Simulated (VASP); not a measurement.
# Ta: STM pictures by Tersoff and Hamann

Ta, slab, 5 atoms in the cell. PBE, Tersoff-Hamann STM maps; PAW potentials Ta_pv (PBE set).

## Input

INCAR.step1:
```
PREC = Accurate ; ENCUT = 700
EDIFF = 1E-7 ; ISMEAR = 0
SIGMA = 0.02 ; LASPH = T
LREAL = F ; ALGO = Normal
NELM = 120 ; LWAVE = T
LCHARG = F ; NBANDS = 42
KPAR = 4 ; GGA = PE
LMAXMIX = 4
```

INCAR.step2, as INCAR.step1 but for:
```
- LWAVE = T
- KPAR = 4
+ ISTART = 1
+ LWAVE = F
+ LPARD = T
+ NBMOD = -3
+ EINT = -0.3 0
```

INCAR.step3, as INCAR.step2 but for:
```
- EINT = -0.3 0
+ EINT = 0 0.3
```

INCAR.step4 to INCAR.step5 change the same tag again: EINT = -0.6 0, 0 0.6.

KPOINTS:
```
Automatic mesh
0
Gamma
  24 24 1
  0 0 0
```

POSCAR:
```
Ta
1.0
    2.8601008575      0.0000000000      0.0000000000
   -0.9533669525      2.6965289483      0.0000000000
    0.0000000000      0.0000000000     24.3410502851
Ta
5
Direct
    0.5000000000      0.5000000000      0.3081214620
    0.0000000000      0.0000000000      0.4040607310
    0.5000000000      0.5000000000      0.5000000000
    0.0000000000      0.0000000000      0.5959392690
    0.5000000000      0.5000000000      0.6918785380
```

Commands (each step's output is kept before the next begins):
```
cat potpaw_PBE.64/Ta_pv/POTCAR > POTCAR
cp INCAR.step1 INCAR
mpirun -np 4 vasp_std > vasp.out
cp INCAR.step2 INCAR
mpirun -np 1 vasp_std > vasp.out
mv PARCHG PARCHG.sample_bias_-0.3_V
cp INCAR.step3 INCAR
mpirun -np 1 vasp_std > vasp.out
mv PARCHG PARCHG.sample_bias_+0.3_V
cp INCAR.step4 INCAR
mpirun -np 1 vasp_std > vasp.out
mv PARCHG PARCHG.sample_bias_-0.6_V
cp INCAR.step5 INCAR
mpirun -np 1 vasp_std > vasp.out
mv PARCHG PARCHG.sample_bias_+0.6_V
```

## Result

STM maps: mean density at the tip's height over the top atom, largest over smallest, height range of the constant-current surface, and where the map is brightest:

| Picture | Height (Å) | Mean (e/Å³) | Contrast | Corrugation (Å) | Brightest near |
|---|---|---|---|---|---|
| sample bias -0.3 V | 2 | 3.88e-03 | 1.17 | 0.09 | Ta at 1.6 Å |
| sample bias -0.3 V | 3 | 4.88e-04 | 1.14 | 0.06 | Ta at 1.6 Å |
| sample bias -0.3 V | 4 | 5.24e-05 | 1.07 | 0.03 | Ta at 1.6 Å |
| sample bias +0.3 V | 2 | 3.34e-03 | 1.28 | 0.14 | Ta at 1.4 Å |
| sample bias +0.3 V | 3 | 4.43e-04 | 1.13 | 0.06 | Ta at 1.8 Å |
| sample bias +0.3 V | 4 | 5.17e-05 | 1.06 | 0.03 | Ta at 1.6 Å |
| sample bias -0.6 V | 2 | 9.65e-03 | 1.06 | 0.04 | Ta at 0.9 Å |
| sample bias -0.6 V | 3 | 1.28e-03 | 1.06 | 0.04 | Ta at 1.6 Å |
| sample bias -0.6 V | 4 | 1.40e-04 | 1.04 | 0.02 | Ta at 1.6 Å |
| sample bias +0.6 V | 2 | 5.41e-03 | 1.50 | 0.23 | Ta at 1.4 Å |
| sample bias +0.6 V | 3 | 6.82e-04 | 1.19 | 0.09 | Ta at 1.5 Å |
| sample bias +0.6 V | 4 | 7.93e-05 | 1.07 | 0.04 | Ta at 1.8 Å |

Constant-height map, sample bias -0.3 V, 2 Å over the top atom, scaled to its maximum; rows along a, columns along b:

| 0 | 1 | 2 | 3 | 4 | 5 | 6 | 7 | 8 | 9 | 10 | 11 |
|---|---|---|---|---|---|---|---|---|---|---|---|
| 1.00 | 1.00 | 0.99 | 0.98 | 0.97 | 0.96 | 0.96 | 0.96 | 0.97 | 0.98 | 0.99 | 1.00 |
| 1.00 | 1.00 | 0.99 | 0.98 | 0.97 | 0.96 | 0.95 | 0.95 | 0.96 | 0.97 | 0.99 | 0.99 |
| 0.99 | 0.99 | 0.98 | 0.97 | 0.96 | 0.94 | 0.94 | 0.94 | 0.95 | 0.96 | 0.98 | 0.99 |
| 0.98 | 0.98 | 0.97 | 0.95 | 0.93 | 0.92 | 0.91 | 0.91 | 0.92 | 0.94 | 0.96 | 0.97 |
| 0.97 | 0.97 | 0.96 | 0.93 | 0.91 | 0.89 | 0.88 | 0.88 | 0.89 | 0.92 | 0.95 | 0.96 |
| 0.96 | 0.96 | 0.94 | 0.92 | 0.89 | 0.87 | 0.86 | 0.87 | 0.88 | 0.91 | 0.94 | 0.95 |
| 0.96 | 0.95 | 0.94 | 0.91 | 0.88 | 0.86 | 0.85 | 0.86 | 0.88 | 0.91 | 0.94 | 0.95 |
| 0.96 | 0.95 | 0.94 | 0.91 | 0.88 | 0.87 | 0.86 | 0.87 | 0.89 | 0.92 | 0.94 | 0.96 |
| 0.97 | 0.96 | 0.95 | 0.92 | 0.89 | 0.88 | 0.88 | 0.89 | 0.91 | 0.93 | 0.96 | 0.97 |
| 0.98 | 0.97 | 0.96 | 0.94 | 0.92 | 0.91 | 0.91 | 0.92 | 0.93 | 0.95 | 0.97 | 0.98 |
| 0.99 | 0.99 | 0.98 | 0.96 | 0.95 | 0.94 | 0.94 | 0.94 | 0.96 | 0.97 | 0.98 | 0.99 |
| 1.00 | 0.99 | 0.99 | 0.97 | 0.96 | 0.95 | 0.95 | 0.96 | 0.97 | 0.98 | 0.99 | 1.00 |

Limits: the tip is a point and the surface isn't relaxed; spin-orbit coupling is left out, which changes bands, gaps and masses where heavy elements take part.

VASP 6.6.1 took 1583 s on 4 cores (Intel Xeon Platinum 8259CL @ 2.50GHz (Skylake/Cascade Lake)), a shared host.
